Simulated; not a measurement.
Computed with DFT PBE, scalar-relativistic, plane waves, PAW. Settings: cutoff 420 eV, Γ-centred meshes spaced at most about 0.3 Å⁻¹, and about 0.25 Å⁻¹ or finer for metals (2π included), Gaussian smearing. No spin polarisation in the final relaxations.

These are static total energies at zero pressure.

Two relaxed structures of MgPbBr3:

A.

Space group P4mm (No. 99). a = 5.302 Å, b = 5.302 Å, c = 5.284 Å, α = 90.00°, β = 90.00°, γ = 90.00°
| atom | site | symmetry | x | y | z |
| --- | --- | --- | --- | --- | --- |
| Mg | 1b | 4mm | 0.5000 | 0.5000 | 0.5303 |
| Pb | 1a | 4mm | 0.0000 | 0.0000 | 0.9831 |
| Br | 1b | 4mm | 0.5000 | 0.5000 | 0.0356 |
| Br | 2c | 2mm. | 0.5000 | 0.0000 | 0.5465 |

B.

Space group P4/mmm (No. 123). a = 4.288 Å, b = 4.288 Å, c = 10.957 Å, α = 90.00°, β = 90.00°, γ = 90.00°
```tsv
atom	site	symmetry	x	y	z
Mg	1c	4/mmm	0.5000	0.5000	0.0000
Pb	1a	4/mmm	0.0000	0.0000	0.0000
Br	2g	4mm	0.0000	0.0000	0.7396
Br	1b	4/mmm	0.0000	0.0000	0.5000
```

Question: Which would you expect to be lower, and how large is the difference?

Answer: A is lower, by 0.75 eV/atom. A has the tetragonal perovskite type, space group P4mm (No. 99), 29.7 Å³/atom and no gap on its mesh; B has space group P4/mmm (No. 123), 40.3 Å³/atom and no gap. Counting Br atoms around Mg and Pb (those within 1.25 times the shortest such distance or 1.15 times the sum of covalent radii; the shortest distance is added where it is long for a bond), A has Mg 6, Pb 12 from 3.5 Å and B has Mg 8 from 4.2 Å, Pb 2. B holds Br–Br units of three or more atoms (shortest 2.62 Å); in A the shortest Br–Br distance is 3.70 Å. The denser one is the lower, and pressure would at first widen the difference. In A, Mg has 6 Br at 2.61–2.67 Å; Pb has 4 Br at 3.51 Å, 4 Br at 3.76 Å and 4 Br at 3.99 Å; Br on a site of symmetry 4mm is surrounded by 2 Mg at 2.61–2.67 Å, 8 Br at 3.70–3.78 Å and 4 Pb at 3.76 Å; 1 more site not described. In B, Mg is surrounded by 4 Pb at 3.03 Å; Pb is surrounded by 2 Br at 2.85 Å and 4 Mg at 3.03 Å; Br on a site of symmetry 4mm is surrounded by 1 Br at 2.62 Å and 1 Pb at 2.85 Å; 1 more site not described. Both come from invented guesses.

Spin–orbit coupling, which can matter for Pb, is left out. In P4mm, P4/mmm an odd number of electrons in the primitive cell allows no gap without spin; a larger cell or a magnetic state could open one. A magnetic state wasn't ruled out in cells without spin, among them P4mm. Cells relaxed within their symmetry can be saddle points.

Cost: of two of the runs behind this (PBE cell relaxation; inputs of 5 atoms), the shorter took 96 s of wall time and the longer 2.6 min, on one thread of Intel Xeon Platinum 8488C (Sapphire Rapids). Launch command: `dft run input.yaml --threads 1 --pin off --max-ram 2560MiB --backend cpu --events-out ev --progress --plain --runs-dir out`. The hosts were shared, and the program was a development build.
